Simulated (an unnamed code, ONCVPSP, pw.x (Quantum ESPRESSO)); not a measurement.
# Equation-of-state test of one ONCV potential (C)

carbon, optimised norm-conserving Vanderbilt (ONCV), made with ONCVPSP 4.0.1.1 (patched build) (PBE, scalar-relativistic). Core [He], reference 2s1.5 2p2.5. Waves: 2s: rc 1.05 bohr, ncon 5, nbas 9, qcut 7.7 1/bohr, 2 projectors, debl 3.3 Ha; 2p: rc 3.15 bohr, ncon 4, nbas 7, qcut 3.7 1/bohr, 2 projectors, debl 2.4 Ha; d scattering state at 0.37 Ha: rc 2.80 bohr, ncon 4, nbas 9, qcut 4.1 1/bohr, 2 projectors, debl 2.5 Ha. Local part: polynomial inside 0.95 bohr (lpopt 5, dvloc0 3 Ha). Core correction: Teter function fitted to the true core (icmod 2), fcfact 0.5.

Atomic tests: cutoffs needed: 21 Ha and 26 Ha (the cutoffs (Ha) at which the residual kinetic energy of the hardest occupied pseudo-wave falls to 1 and 0.1 mHa per electron); ghost test: no bound ghost flagged; GHOST(+) flagged for d at 45.4 eV; largest excitation error: +2269 meV (all-electron minus pseudo) for 2s2 2p0, out of 4 test configurations.

Crystal test: bcc C in pw.x 7.5, no spin, 18³ k-points, Fermi–Dirac smearing 0.01 Ry, cutoffs 65/260 Ry. The reference is all-electron LAPW (unnamed code) with the same functional, mesh and smearing; V0 and B0 come from Birch–Murnaghan fits to the pressures at five volumes. Errors are pseudo minus all-electron; Δ is the rms difference of the E(V) curves that follow from these fits, minima aligned, over ±6 % about the mean V0. Mesh and smearing are coarse, so the numbers serve the comparison and aren't converged zero-temperature values; the lattice is a test structure that the element need not adopt.

```csv
V (Å³/atom),P all-electron (GPa),P pseudo (GPa)
6.226,15.56,-45.15
6.390,9.46,-42.99
6.554,4.10,-40.95
6.718,-0.60,-39.02
6.882,-4.71,-37.12
```

All-electron: a0 = 2.375 Å (V0 = 6.70 Å³/atom), B0 = 182.8 GPa.

Pseudopotential: mean pressure error (GPa): -45.81. The pressure does not cross zero within the volumes sampled, so no fit is given. The largest radius (3.15 bohr) exceeds half the bond length (1.93 bohr), so the spheres overlap, which is one possible source of error among others. This is a poor potential for the solid. The pseudo pressure rises with volume over the whole range, a mechanical instability.

Question: At the middle volume, how do free energy and pressure move when the wave cutoff is lowered (ecutrho kept at four times it)?

Answer:

```json
{"cutoff (Ry)": "29", "shift of F (meV/atom)": "+413.3", "shift of P (GPa)": "-26.56"}
{"cutoff (Ry)": "39", "shift of F (meV/atom)": "+85.3", "shift of P (GPa)": "-6.89"}
{"cutoff (Ry)": "52", "shift of F (meV/atom)": "+4.9", "shift of P (GPa)": "-0.88"}
```

Input at the middle volume:

```
&control
  calculation='scf', prefix='x', pseudo_dir='./', outdir='./tmp', tstress=.true., disk_io='none'
/
&system
  ibrav=0, nat=1, ntyp=1, ecutwfc=65, ecutrho=260, nbnd=9,
  occupations='smearing', smearing='fd', degauss=0.01
/
&electrons
  conv_thr=1e-09, mixing_beta=0.4, electron_maxstep=70
/
ATOMIC_SPECIES
C 1.0 C.UPF
CELL_PARAMETERS angstrom
  -1.17891406 1.17891406 1.17891406
  1.17891406 -1.17891406 1.17891406
  1.17891406 1.17891406 -1.17891406
ATOMIC_POSITIONS crystal
C 0.0000 0.0000 0.0000
K_POINTS automatic
18 18 18 0 0 0
```

```bash
pw.x < C.scf.in > C.scf.out
```

Lines of the output:

```
Message from routine setup:
     using ibrav=0 with symmetry is DISCOURAGED, use correct ibrav instead
     lattice parameter (alat)  =       3.8587  a.u.
     unit-cell volume          =      44.2286 (a.u.)^3
     number of electrons       =         4.00
     number of Kohn-Sham states=            9
     kinetic-energy cutoff     =      65.0000  Ry
     charge density cutoff     =     260.0000  Ry
     scf convergence threshold =      1.0E-09
     Exchange-correlation= PBE
     number of k points=   195  Fermi-Dirac smearing, width (Ry)=  0.0100
     iteration #  1     ecut=    65.00 Ry     beta= 0.40
     c_bands:  1 eigenvalues not converged
     c_bands:  1 eigenvalues not converged
     total energy              =     -11.33932752 Ry
     estimated scf accuracy    <       0.00070420 Ry
     iteration #  2     ecut=    65.00 Ry     beta= 0.40
     total energy              =     -11.33955931 Ry
     estimated scf accuracy    <       0.00026288 Ry
     iteration #  3     ecut=    65.00 Ry     beta= 0.40
     total energy              =     -11.33957055 Ry
     estimated scf accuracy    <       0.00000049 Ry
     iteration #  4     ecut=    65.00 Ry     beta= 0.40
     total energy              =     -11.33957110 Ry
     estimated scf accuracy    <       0.00000006 Ry
     iteration #  5     ecut=    65.00 Ry     beta= 0.40
     the Fermi energy is    12.6203 ev
!    total energy              =     -11.33957110 Ry
     estimated scf accuracy    <          8.9E-10 Ry
     smearing contrib. (-TS)   =      -0.00158266 Ry
     The total energy is F=E-TS. E is the sum of the following terms:
     one-electron contribution =       5.51342865 Ry
     hartree contribution      =       0.14373797 Ry
     xc contribution           =      -3.92686130 Ry
     ewald contribution        =     -13.06829376 Ry
     convergence has been achieved in   5 iterations
          total   stress  (Ry/bohr**3)                   (kbar)     P=     -409.49
     Message from routine punch:
     Nothing written, as per user request (disk_io='none')
```

The run at the middle volume (195 k-points, 5 iterations) took about 8.7 s on one core of a shared host (Neoverse-N1, 64 threads, 124 GiB, load 54).
